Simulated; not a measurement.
Theory: DFT PBE, scalar-relativistic, plane waves, PAW. All cells share a 420 eV cutoff and Γ-centred k meshes spaced at most about 0.3 Å⁻¹ (about 0.25 or finer for metals, 2π included). No spin polarisation.

Temperature and zero-point effects are left out.

Two relaxed structures of SiAg:

A.

```
CELL_PARAMETERS angstrom
3.57218 0.00000 0.00000
0.00000 3.57218 0.00000
0.00000 0.00000 5.27520
ATOMIC_POSITIONS crystal
Si 0.50000 0.00000 0.89683
Si 0.00000 0.50000 0.10317
Ag 0.50000 0.00000 0.38020
Ag 0.00000 0.50000 0.61980
```

B.

```
CELL_PARAMETERS angstrom
1.50556 0.86923 4.24655
-1.50556 0.86923 4.24655
0.00000 -1.73847 4.24655
ATOMIC_POSITIONS crystal
Si 0.00000 0.00000 0.00000
Ag 0.50000 0.50000 0.50000
```

Question: Which is lower in energy, and by how much?

Answer: They are level within the accuracy (1 meV/atom apart, with A the lower in these runs). A has space group P4/nmm (No. 129), 16.8 Å³/atom and no gap on its mesh; B has the CuPt (L1_1) type, space group R-3m (No. 166), 16.7 Å³/atom and no gap. Even the lower one lies +0.32 eV/atom against the reference forms of the elements (uncorrected), so neither is stable at this level. In A, around Si lie 1 Ag at 2.55 Å, 1 Ag at 2.73 Å, 4 Si at 2.75 Å and 4 Ag at 2.92 Å; Ag is surrounded by 1 Si at 2.55 Å, 1 Si at 2.73 Å, 4 Ag at 2.82 Å and 4 Si at 2.92 Å. In B, around Si lie 6 Ag at 2.74 Å and 6 Si at 3.01 Å; around Ag lie 6 Si at 2.74 Å and 6 Ag at 3.01 Å. Both come from invented guesses.

The k mesh leaves some 4 meV/atom of noise in the energy of each metallic cell. Cells relaxed within their symmetry can be saddle points.
